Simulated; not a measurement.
# Th3Si2 (U3Si2 type): a single-point run

The task is a single-point run on Th3Si2 (U3Si2 type). The structure is shown as the input types it.

Method: Kohn-Sham DFT, with the functional, basis and potentials that each input names (as first typed).

2 further runs of the same task are left out: 2 that didn't finish.

### Step 1. The system as given

Symmetry: P4/mbm, No. 127, tetragonal system. Conventional cell: a = 7.851 Å, b = 7.851 Å, c = 4.151 Å, α = 90.00°, β = 90.00°, γ = 90.00°. Th (site symmetry 4/m) is surrounded by 4 Si at 3.17 Å and 8 Th at 3.55 Å. Th (site symmetry m2m) has 6 Si at 3.09 to 3.15 Å and 4 Th at 3.55 Å as nearest neighbours. Si (site symmetry m2m) is surrounded by 1 Si at 2.51 Å and 8 Th at 3.09 to 3.17 Å.

Coordinates:

```xyz
10
Lattice="7.8510 0.0000 0.0000 0.0000 7.8510 0.0000 0.0000 0.0000 4.1507" Properties=species:S:1:pos:R:3 pbc="T T T"
Th    0.0000    0.0000    0.0000
Th    3.9255    3.9255    0.0000
Th    1.4204    5.3459    2.0754
Th    5.3459    6.4306    2.0754
Th    2.5051    1.4204    2.0754
Th    6.4306    2.5051    2.0754
Si    3.0389    6.9644    0.0000
Si    6.9644    4.8121    0.0000
Si    0.8866    3.0389    0.0000
Si    4.8121    0.8866    0.0000
```

### Step 2. Input and run

input.yaml

```yaml
crystal:
  lattice:
    - [7.8510337356, 0.0, 0.0]
    - [0.0, 7.8510337356, 0.0]
    - [0.0, 0.0, 4.1507071592]
  atoms:
    - { symbol: Th, position: [0.0, 0.0, 0.0] }
    - { symbol: Th, position: [0.5, 0.5, 0.0] }
    - { symbol: Th, position: [0.1809218219, 0.6809218219, 0.5] }
    - { symbol: Th, position: [0.6809218219, 0.8190781781, 0.5] }
    - { symbol: Th, position: [0.3190781781, 0.1809218219, 0.5] }
    - { symbol: Th, position: [0.8190781781, 0.3190781781, 0.5] }
    - { symbol: Si, position: [0.3870697007, 0.8870697007, 0.0] }
    - { symbol: Si, position: [0.8870697007, 0.6129302993, 0.0] }
    - { symbol: Si, position: [0.1129302993, 0.3870697007, 0.0] }
    - { symbol: Si, position: [0.6129302993, 0.1129302993, 0.0] }
basis:
  ecutwfc: 420
  ecutrho_ratio: 4
kpoints:
  mp_grid: { grid: [4, 4, 6] }
hamiltonian:
  xc: pbe
  hubbard: { sites: [{ species: Th, l: f, u_eff: 20.0 }] }
scf:
  occupations: { method: gaussian, width: 0.05 }
  max_iter: 75
output:
  forces: true
  stress: true
```

The run is started by

```sh
dft run input.yaml --threads 4 --pin off --max-ram 6144MiB --backend cpu --events-out ev --progress --plain --runs-dir out
```

Standard output (excerpt; [...] marks lines left out):

```text
Warning: RAYON_NUM_THREADS=4 ignored (pool sized by the plan → 4); use --threads N
Th: projections on atomic orbitals take those of the free atom [Xe 4f14 5d10] 5f0 6s2 6p6 6d2 7s2, of charge +0.00 (hamiltonian.pseudopotentials.projection_atoms); the dataset's partial waves leave at most 9.8e-5 of an orbital's norm unspanned inside its sphere
Si: projections on atomic orbitals take those of the free atom [Ne] 3s2 3p2, of charge +0.00 (hamiltonian.pseudopotentials.projection_atoms); the dataset's partial waves leave at most 6.1e-8 of an orbital's norm unspanned inside its sphere
[...]
Pseudopotentials: kind: paw
Pseudopotential: Th, paw, valence charge 12, recommended cutoff 420 eV (normal), Th.paw
Pseudopotential: Si, paw, valence charge 4, recommended cutoff 420 eV (normal), Si.paw
Functional definition: PBE
[...]
Crystal: 10 atoms, lattice volume = 255.844 Å³
Basis set: ecut = 420 eV, 4957 PW (Γ), exchange–correlation on 108×108×60 points (8 copies of the dense FFT grid, shifted against one another)
Bands: 54, of which v1, the nominal top of the filled ones, is band 44 counted from 1 (43 counted from 0)
Symmetry: 16 space group operations
Space group: P4/mbm (ITA 127), of the structure as read, at distance tolerance 6.3e-5 Å
k-points: 24 of 96
[...]
SCF iter   1: F=—  HF=-81944.844544 eV  |F-HF|=—  |Δ(HF+E_count)|=         —  Δρ=3.37e-2  dr2=4.53e0  ethr=3.10e-3  ⟨swp⟩=8.2  Hψ=6878  notcnv=0  defer=3
[...]
SCF iter   8: F=-81943.379811 eV  HF=-81943.379811 eV  |F-HF|=9.52e-9  |Δ(HF+E_count)|=   7.16e-8  Δρ=2.14e-6  dr2=1.98e-8  ethr=1.14e-10  ⟨swp⟩=6.0  Hψ=5415  notcnv=0
[...]
SCF converged after 8 iterations
Free energy (F): -81943.379811 eV
[...]
E sigma→0 (E₀):  -81943.374676 eV
Entropy (-TS):   -0.010270 eV (-1.027 meV/atom)
Fermi energy:    14.328497 eV
[...]
--- Forces (eV/Å), atoms counted from 1 ---
  atom   1  Th     0.00000000    -0.00000000    -0.00000000
  atom   2  Th    -0.00000000     0.00000000     0.00000000
  atom   3  Th    -0.28268099    -0.28268099    -0.00000000
  atom   4  Th    -0.28268099     0.28268099     0.00000000
  atom   5  Th     0.28268099    -0.28268099    -0.00000000
  atom   6  Th     0.28268099     0.28268099     0.00000000
  atom   7  Si     0.28813145     0.28813145    -0.00000000
  atom   8  Si     0.28813145    -0.28813145    -0.00000000
[...]
--- Stress (GPa, compression-positive) ---
       10.492058       0.000000      -0.000000
        0.000000      10.492058      -0.000000
       -0.000000      -0.000000      10.814246
  P = ⅓ Tr σ = 10.5995 GPa (105.995 kbar)
Occupation matrices written to <dir>
```

Run time: 11 s. Hardware: 4 threads of an x86-64 CPU, shared host; peak memory 1.3 GiB.

### Step 3. A second look at the input

The run converged and reported no error, with warnings (filled band counts differ across k points). Convergence says nothing about whether the input makes sense.

Look at the input: hamiltonian.hubbard.sites is [{species: Th, l: f, u_eff: 20.0}]. The Hubbard parameter is far from any physical value.

To check: delete hamiltonian.hubbard.sites.

### Step 4. Second run, to compare

Level of this run: DFT PBE, scalar-relativistic, plane waves, PAW.

Besides the cure, the input differs in scf.max_iter, kpoints.band_path, scf.n_extra_bands, output requests.

input.yaml, as its differences from that of step 2:

```diff
@@ -21,8 +21,13 @@
   mp_grid: { grid: [4, 4, 6] }
+  band_path:
+    path:
+      - [[0.0, 0.0, 0.0], [0.0, 0.5, 0.0], [0.5, 0.5, 0.0], [0.0, 0.0, 0.0], [0.0, 0.0, 0.5], [0.0, 0.5, 0.5], [0.5, 0.5, 0.5], [0.0, 0.0, 0.5]]
+      - [[0.0, 0.5, 0.0], [0.0, 0.5, 0.5]]
+      - [[0.5, 0.5, 0.0], [0.5, 0.5, 0.5]]
+    npoints: 10
 hamiltonian:
   xc: pbe
-  hubbard: { sites: [{ species: Th, l: f, u_eff: 20.0 }] }
 scf:
   occupations: { method: gaussian, width: 0.05 }
-  max_iter: 75
+  n_extra_bands: 41
 output:
@@ -30 +35,10 @@
   stress: true
+  eigenvalues: true
+  populations: true
+  hubbard: { sites: [{ species: Th, l: f }] }
+  dos: { projected: true, de: 0.02, nscf_kmesh: { grid: [6, 6, 9] } }
+  bader: false
+  write_density: true
+  write_potential: true
+  elf: true
+  volumetric_format: npy
```

The run is started by

```sh
dft run input.yaml --threads 4 --pin off --max-ram 6144MiB --backend cpu --events-out ev --progress --plain --runs-dir out
```

Excerpt of the output:

```text
[...]
Basis set: ecut = 420 eV, 4957 PW (Γ), exchange–correlation on 108×108×60 points (8 copies of the dense FFT grid, shifted against one another)
[...]
k-points: 24 of 96
[...]
SCF iter   1: F=—  HF=-81951.838035 eV  |F-HF|=—  |Δ(HF+E_count)|=         —  Δρ=3.54e-3  dr2=2.83e-2  ethr=1.77e-3  ⟨swp⟩=6.0  Hψ=8048  notcnv=0  defer=205
preconditioner: auto → Kerker (q_TF=auto, 2.284 Å⁻¹)  [metal: Δε(μ)=0.025 eV  Ē_g=11.814 eV  σ=0.050 eV  W_gap=0.28  n_scr=50 (ndim 8)  ℏωp=20.2 eV  f_vac=0.000  D(μ)=9.11/eV (n_scr^D=78)]
SCF iter   2: F=—  HF=-81951.834473 eV  |F-HF|=—  |Δ(HF+E_count)|=   3.56e-3  Δρ=2.11e-3  dr2=8.52e-3  ethr=3.22e-5  ⟨swp⟩=2.2  Hψ=3194  notcnv=0  defer=373
[...]
SCF iter   6: F=—  HF=-81951.835268 eV  |F-HF|=—  |Δ(HF+E_count)|=   6.08e-8  Δρ=4.53e-6  dr2=1.29e-7  ethr=1.14e-10  ⟨swp⟩=16.2  Hψ=15476  notcnv=0
SCF iter   7: F=-81951.835268 eV  HF=-81951.835268 eV  |F-HF|=3.35e-9  |Δ(HF+E_count)|=   1.28e-8  Δρ=1.04e-6  dr2=5.00e-9  ethr=1.14e-10  ⟨swp⟩=8.0  Hψ=8574  notcnv=0
[...]
SCF converged after 7 iterations
Free energy (F): -81951.835268 eV
[...]
E sigma→0 (E₀):  -81951.829575 eV
[...]
Fermi energy:    13.877535 eV
[...]
  P = ⅓ Tr σ = 0.0000 GPa (0.000 kbar)
[...]
```

Wall time 52 s (4 threads of an x86-64 CPU, shared host); peak memory 1.6 GiB.

Density in a lattice plane of the grid's cell (edges 7.85 and 7.85 Å, at 0.000 of the third edge), which holds Th and Si.

Values in e/Å³, 12 rows by 12 columns:
```
1.47 1.11 0.24 0.32 0.28 0.16 0.38 0.20 0.15 0.14 0.22 1.11
0.33 0.22 0.16 0.28 0.34 0.28 0.34 0.15 0.11 0.12 0.16 0.24
0.22 0.14 0.12 0.17 0.28 0.32 0.22 0.14 0.12 0.17 0.28 0.32
0.34 0.15 0.11 0.12 0.16 0.24 0.33 0.22 0.16 0.28 0.34 0.28
0.38 0.20 0.15 0.14 0.22 1.11 1.47 1.11 0.24 0.32 0.28 0.16
0.39 0.38 0.34 0.22 0.33 1.47 0.56 1.47 0.33 0.22 0.34 0.38
0.38 0.16 0.28 0.32 0.24 1.11 1.47 1.11 0.22 0.14 0.15 0.20
0.34 0.28 0.34 0.28 0.16 0.22 0.33 0.24 0.16 0.12 0.11 0.15
0.22 0.32 0.28 0.17 0.12 0.14 0.22 0.32 0.28 0.17 0.12 0.14
0.33 0.24 0.16 0.12 0.11 0.15 0.34 0.28 0.34 0.28 0.16 0.22
1.47 1.11 0.22 0.14 0.15 0.20 0.38 0.16 0.28 0.32 0.24 1.11
0.56 1.47 0.33 0.22 0.34 0.38 0.39 0.38 0.34 0.22 0.33 1.47
```
Columns run along the first of these edges and rows up along the second, over one cell in 12 and 12 even steps from the bottom left corner. Atoms in the plane (fractional): Th at (0.00, 0.00), Th at (0.50, 0.50), Si at (0.39, 0.89), Si at (0.89, 0.61), Si at (0.11, 0.39), Si at (0.61, 0.11).

ELF in the same plane.

Values, 12 rows by 12 columns:
```
0.69 0.78 0.21 0.74 0.42 0.27 0.67 0.48 0.42 0.40 0.26 0.78
0.28 0.26 0.35 0.74 0.52 0.42 0.75 0.42 0.21 0.34 0.35 0.21
0.60 0.40 0.34 0.55 0.74 0.74 0.60 0.40 0.34 0.55 0.74 0.74
0.75 0.42 0.21 0.34 0.35 0.21 0.28 0.26 0.35 0.74 0.52 0.42
0.67 0.48 0.42 0.40 0.26 0.78 0.69 0.78 0.21 0.74 0.42 0.27
0.76 0.67 0.75 0.60 0.28 0.69 0.03 0.69 0.28 0.60 0.75 0.67
0.67 0.27 0.42 0.74 0.21 0.78 0.69 0.78 0.26 0.40 0.42 0.48
0.75 0.42 0.52 0.74 0.35 0.26 0.28 0.21 0.35 0.34 0.21 0.42
0.60 0.74 0.74 0.55 0.34 0.40 0.60 0.74 0.74 0.55 0.34 0.40
0.28 0.21 0.35 0.34 0.21 0.42 0.75 0.42 0.52 0.74 0.35 0.26
0.69 0.78 0.26 0.40 0.42 0.48 0.67 0.27 0.42 0.74 0.21 0.78
0.03 0.69 0.28 0.60 0.75 0.67 0.76 0.67 0.75 0.60 0.28 0.69
```
Columns run along the first of these edges and rows up along the second, over one cell in 12 and 12 even steps from the bottom left corner. Atoms in the plane (fractional): Th at (0.00, 0.00), Th at (0.50, 0.50), Si at (0.39, 0.89), Si at (0.89, 0.61), Si at (0.11, 0.39), Si at (0.61, 0.11).

Both are smooth fields of the valence electrons: close to the nuclei they are not physical.

Outside the cores ELF peaks at 0.81 beside Si, off the lines to its neighbours, 1.0 Å from Si; 0.76 on the Si–Si line, 1.3 Å from Si; 0.46 between the atoms, 2.2 Å from Th.

```tsv
run	ending	energy change	pressure (GPa)	gap (eV)	force (eV/Å)	cycles	time
first try	converged	+845.5 meV/atom (U changed: no physical gain or loss)	10.6	0.00	0.41	8	11 s
second try	converged	0	0.0	0.00	0.00	7	52 s
```

### Step 5. Results

```
                           quantity                      value
                          first try    converged, 8 SCF cycles
                 fault in the input               unphysical U
                         second try    converged, 7 SCF cycles
energy (zero set by the potentials)             -81951.8353 eV
                           pressure                   0.00 GPa
                    gap on the mesh  none (metal on this mesh)
                      largest force                 0.004 eV/Å
```

What this shows: Both runs converge, but their results differ; on mending, the pressure goes from 10.6 to 0.0 GPa, the largest force goes from 0.41 to 0.00 eV/Å. Only the second answers the question as it was meant. The largest force in the second run is 0.004 eV/Å, so the atoms are close to their relaxed places.
